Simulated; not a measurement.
## How far is this Al2InAs3 from the hull?

These are results of DFT PBE, scalar-relativistic, plane waves, PAW, not measurements. All cells share a 420 eV cutoff and Γ-centred k meshes spaced at most about 0.3 Å⁻¹ (about 0.25 or finer for metals, 2π included). No spin polarisation.

Energies over the elements count from the elements' standard structures at the same level, with no fitted energy shifts.

Temperature and zero-point effects are left out. The k mesh leaves some 4 meV/atom of noise in the energy of each metallic cell. The reference form of As is held partly by dispersion forces, which this level lacks.

The competitors are the elements and 3 reference phases of this chemical system (from databases or known types: AlAs, In3As, InAs), relaxed at the same level; other known phases may be missing.

The candidate was reached from: Al and In ordered on zinc blende sites.

```cif
data_structure
_symmetry_space_group_name_H-M 'P3m1'
_symmetry_Int_Tables_number 156
_cell_length_a 4.1554
_cell_length_b 4.1554
_cell_length_c 10.1900
_cell_angle_alpha 90.000
_cell_angle_beta 90.000
_cell_angle_gamma 120.000
_cell_volume 152.38
loop_
_atom_site_label
_atom_site_type_symbol
_atom_site_symmetry_multiplicity
_atom_site_Wyckoff_symbol
_atom_site_fract_x
_atom_site_fract_y
_atom_site_fract_z
_atom_site_occupancy
Al1 Al 1 a 0.00000 0.00000 0.00675 1
Al2 Al 1 c 0.66667 0.33333 0.32721 1
In1 In 1 b 0.33333 0.66667 0.66496 1
As1 As 1 a 0.00000 0.00000 0.76484 1
As2 As 1 b 0.33333 0.66667 0.40303 1
As3 As 1 c 0.66667 0.33333 0.08321 1
```

**Question.** Where does it stand against these competitors?

**Answer.** Not stable. Its formation energy is -0.377 eV/atom. The lowest competing mixture at this composition is this:

```json
{"phase": "AlAs", "space group": "F-43m (No. 216)", "source": "COD", "share of atoms": "0.6667", "ΔE_f (eV/atom)": "-0.487"}
{"phase": "InAs", "space group": "F-43m (No. 216)", "source": "Materials Project", "share of atoms": "0.3333", "ΔE_f (eV/atom)": "-0.244"}
```

The mixture lies at -0.406 eV/atom, and the candidate lies 29 meV/atom above it. The candidate matches no cell in the subsets of the Crystallography Open Database and the Materials Project at hand. Such a margin is small enough for a metastable phase. Checks: no imaginary mode on a 2×2×1 q mesh.
